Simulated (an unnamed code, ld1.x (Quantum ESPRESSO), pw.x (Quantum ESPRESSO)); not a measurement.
# From atom to crystal: TM potential for C (Z = 6)

```
Element                 : C (Z = 6)
Generator               : ld1.x (Quantum ESPRESSO) 7.5
Type                    : norm-conserving Troullier–Martins (Kleinman–Bylander form)
Functional              : LDA (PW92)
Relativity              : scalar-relativistic
Frozen core             : [He]
Valence charge          : 4
Reference configuration : 2s2 2p2
Partial waves           : 2s (bound): rc 0.95 bohr; 2p (bound): rc 3.05 bohr; 3d channel at 0.25 Ry: rc 2.55 bohr
Local potential         : the d channel
Core correction         : none
```

Atomic tests: cutoffs needed: 35 Ry and 90 Ry (the cutoffs (Ry, on a coarse ladder) from which the occupation-weighted sum of valence levels, in a spherical-Bessel basis at the reference potential, stays within 10 and 1 mRy of its value at 400 Ry); ghost test: no extra level below or beside the all-electron valence levels (s, p, d, f tested) (spherical-Bessel basis up to 400 Ry, 20 bohr box); configuration tests: 2 of 9 tests not solved or not reliable.

Crystal test: bcc C in pw.x 7.5, no spin, 18³ k-points, Fermi–Dirac smearing 0.01 Ry, cutoffs 110/440 Ry. The reference is all-electron LAPW (unnamed code) with the same functional, mesh and smearing; V0 and B0 come from Birch–Murnaghan fits to the pressures at five volumes. Errors are pseudo minus all-electron; Δ is the rms difference of the E(V) curves that follow from these fits, minima aligned, over ±6 % about the mean V0. Mesh and smearing are coarse, so the numbers serve the comparison and aren't converged zero-temperature values; the lattice is a test structure that the element need not adopt.

```tsv
V (Å³/atom)	P all-electron (GPa)	P pseudo (GPa)
5.884	18.18	19.44
6.039	10.98	13.90
6.194	4.60	8.81
6.349	-1.05	4.15
6.504	-6.05	-0.10
```

All-electron: a0 = 2.329 Å (V0 = 6.32 Å³/atom), B0 = 221.9 GPa.

Pseudopotential: mean pressure error (GPa): +3.91; a0 (Å): 2.351; a0 error (%): +0.95; B0 error (%): -22.7; Δ (meV/atom): 7.6. The largest radius (3.05 bohr) exceeds half the bond length (1.89 bohr), so the spheres overlap, which is one possible source of error among others. This is a poor potential for the solid. Atomic configuration tests: 2 of 9 tests not solved or not reliable.

At the middle volume, how do free energy and pressure move when the wave cutoff is lowered (ecutrho kept at four times it)?

```json
{"cutoff (Ry)": "50", "shift of F (meV/atom)": "+47.0", "shift of P (GPa)": "+0.06"}
{"cutoff (Ry)": "66", "shift of F (meV/atom)": "+38.1", "shift of P (GPa)": "-1.24"}
{"cutoff (Ry)": "88", "shift of F (meV/atom)": "+10.8", "shift of P (GPa)": "-1.14"}
```

The run at the middle volume (195 k-points, 4 iterations) took about 8 s on one core of a shared host (Neoverse-V1, 32 threads, 247 GiB, load 25).
